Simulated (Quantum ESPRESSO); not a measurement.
# InTe2: zone-centre phonons under several settings

```
In Te
1.0
     4.02860    0.00000    0.00000
    -2.01430    3.48887    0.00000
     0.00000    0.00000    6.39229
In Te
1 2
Direct
  0.00000 0.00000 0.00000
  0.66667 0.33333 0.74865
  0.33333 0.66667 0.25135
```

The cell was built by a generator and needn't be a form met in nature.

All runs used Quantum ESPRESSO 7.5; potentials GBRV 1.5 PBE; given cell; no spin polarisation; cutoff 762 eV; occupations fermi-dirac, width 0.05 eV.

```tsv
level	k mesh (s: shifted)	pressure (GPa)	lowest optical mode without the field (cm⁻¹)	highest optical mode without the field (cm⁻¹)
PBE	2 × 2 × 2s	?	?	?
PBE	4 × 4 × 2s	8.9	75	150
PBE	6 × 6 × 2s	8.4	77	156
PBE	6 × 6 × 4s	8.2	91	157
PBE	8 × 8 × 4s	8.3	86	159
```

**Question.** What stands in the row left open?

**Answer.** Pressure 12.8 GPa; lowest optical mode without the field 33 cm⁻¹; highest optical mode without the field 136 cm⁻¹.

Caveats: some runs use coarse meshes; the atoms weren't relaxed first, which shifts the frequencies; the mesh is thin for the phonons of a metal; the cell is more than 3 GPa from zero pressure, which shifts response properties; this functional lacks dispersion, which binds the layers, so the pressure and a relaxed spacing across them are unreliable.

For the row left open. Caveat: the k mesh is coarse (spacing up to 0.90 Å⁻¹), so the values aren't converged; the atoms weren't relaxed first, which shifts the frequencies; the mesh is thin for the phonons of a metal; the cell is more than 3 GPa from zero pressure, which shifts response properties; this functional lacks dispersion, which binds the layers, so the pressure and a relaxed spacing across them are unreliable.

Timing: 5 timed runs behind this (PBE phonon) needed 3.7 to 24 min of wall time each (median 9.5 min), on one thread of Arm Neoverse V1. The hosts were shared with other jobs, which can slow a run.
